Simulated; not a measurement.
# La3InN (antiperovskite): zero-pressure volume and bulk modulus with PBEsol + D3(BJ)

The task here is to estimate one member of a computed series from the others.

Computed with an electronic-structure code (DFT PBEsol + D3(BJ), scalar-relativistic, plane waves, PAW, unless a step's input says otherwise).

1 further run of the same task is left out (it didn't finish). Runs told in other sessions of the task aren't counted.

**The starting structure**

The structure is cubic, space group Pm-3m (No. 221). The conventional cell has a = 5.128 Å, b = 5.128 Å, c = 5.128 Å, α = 90.00°, β = 90.00°, γ = 90.00°. Around La (site symmetry 4/mmm) lie 2 N at 2.56 Å. In (site symmetry m-3m) has 12 La at 3.63 Å in its first shell of neighbours. Around N (site symmetry m-3m) lie 6 La at 2.56 Å.

As a file:

```xyz
5
Lattice="5.1275 0.0000 0.0000 0.0000 5.1275 0.0000 0.0000 0.0000 5.1275" Properties=species:S:1:pos:R:3 pbc="T T T"
La    0.0000    2.5638    2.5638
La    2.5638    0.0000    2.5638
La    2.5638    2.5638    0.0000
In    0.0000    0.0000    0.0000
N     2.5638    2.5638    2.5638
```

At PBE, an earlier run found 0.56 GPa for this cell of 26.962 Å³/atom (6×6×6 mesh), no gap.

The first run:

The input, input.yaml:

```yaml
crystal:
  lattice:
    - [5.1275010596, 0.0, 0.0]
    - [0.0, 5.1275010596, 0.0]
    - [0.0, 0.0, 5.1275010596]
  atoms:
    - { symbol: La, position: [0.0, 0.5, 0.5] }
    - { symbol: La, position: [0.5, 0.0, 0.5] }
    - { symbol: La, position: [0.5, 0.5, 0.0] }
    - { symbol: In, position: [0.0, 0.0, 0.0] }
    - { symbol: "N", position: [0.5, 0.5, 0.5] }
basis:
  ecutwfc: 420
  ecutrho_ratio: 4
kpoints:
  mp_grid: { grid: [6, 6, 6] }
hamiltonian:
  xc: pbesol
  dispersion: d3bj
scf:
  occupations: { method: gaussian, width: 0.05 }
output:
  forces: true
  stress: true
  eigenvalues: true
```

Run with:

```
> dft run input.yaml --threads 8 --pin off --max-ram 12288MiB --backend cpu --events-out ev --progress --plain --runs-dir out
```

Steps of the session up to this table: At the given cell; Stepping to 26.058 Å³/atom; Stepping to 24.986 Å³/atom; Volume × 0.98 of the new zero; Volume × 1.02 of the new zero; Volume × 0.96 of the new zero; Volume × 1.04 of the new zero.

One of the session's tables, all rows but one given; the rest of the session is left out.

It belongs to the step «Energy and pressure against volume». 

| volume (Å³/atom) | energy (meV/atom) | pressure (GPa) |
| --- | --- | --- |
| 23.987 | 10.59 | 3.48 |
| 24.487 | 2.57 | 1.67 |
| 24.986 | 0.00 | 0.02 |
| 25.486 | ? | ? |
| 25.986 | 9.11 | -2.81 |

Q: Estimate the row for volume (Å³/atom) = 25.486 from the others.

Worked estimate for «energy (meV/atom)». A straight line through the neighbours (24.986, 0.00) and (25.986, 9.11) gives 0.00 + (9.11 − 0.00) × (25.486 − 24.986) / (25.986 − 24.986) = 4.55; a parabola fitted to 3 rows on both sides gives 2.18.

The run gave: energy (meV/atom): 2.35; pressure (GPa): -1.47. In «energy (meV/atom)» the line misses by +2.20 and the parabola by -0.17.

Run times: 8 of the runs behind this (inputs of 5 atoms) needed 1.1 to 1.6 s of wall time each (median 1.1 s), on 8 threads of Arm Neoverse V1. Among them: PBE single point, 1.6 s. The hosts were shared with other jobs. The program was a development build.
